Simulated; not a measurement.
Deforming BP

```yaml
crystal:
  lattice:
    - [0.00000, 2.15980, 2.15980]
    - [2.15980, 0.00000, 2.15980]
    - [2.15980, 2.15980, 0.00000]
  atoms:
    - { symbol: B, position: [0.00000, 0.00000, 0.00000] }
    - { symbol: P, position: [0.50000, 0.50000, 0.50000] }
```

Atom numbers follow the list: B1, P2.

The cell was built from the rocksalt type and relaxed in the same program, and has space group Fm-3m; it needn't be a known or the stable phase.

These are results of DFT, PBE, all-electron LAPW, scalar-relativistic, not measurements.

Sampling and basis: a Γ-centred 16×16×16 k mesh, Fermi–Dirac smearing of 0.05 eV, basis error target 0.5 meV/atom, no spin polarisation.

The unchanged cell is at 0.04 GPa, so energy changes include a term −P ΔV where the volume moves.

In a metal, stresses and small energies carry noise from the k mesh.

x, y and z are the Cartesian axes of the cell as listed; fractional coordinates follow a strain, and an engineering shear is twice the off-diagonal strain component.

(1) With this change (x and y strained by +3 %, z held), what becomes of the energy and stress?

(2) With this change (atom 2 (P) moved by (0.0289, 0.0289, 0.0289) Å), what becomes of the energy and stress and forces?

Answers

(1) Energy change +19 meV/atom; stress change (xx, yy, zz, yz, xz, xy) -9.16, -9.16, -6.32, 0.00, 0.00, 0.00 GPa, compression positive.

(2) Energy change under 1 meV/atom; stress change (xx, yy, zz, yz, xz, xy) 0.21, 0.21, 0.21, -0.06, -0.06, -0.06 GPa, compression positive; change of the force on P2 (0.011, 0.011, 0.011) eV/Å.

Time and hardware: 3 timed runs behind this (inputs of 2 atoms) took 7.5 to 57 s of wall time each, on one thread of Intel Xeon 6975P-C (Granite Rapids), where recorded. Launch command: `dft run input.yaml --threads 1 --pin off --max-ram 2048MiB --backend cpu --events-out ev --progress --plain --runs-dir out`. Some hosts were shared with other jobs. The program was a development build.
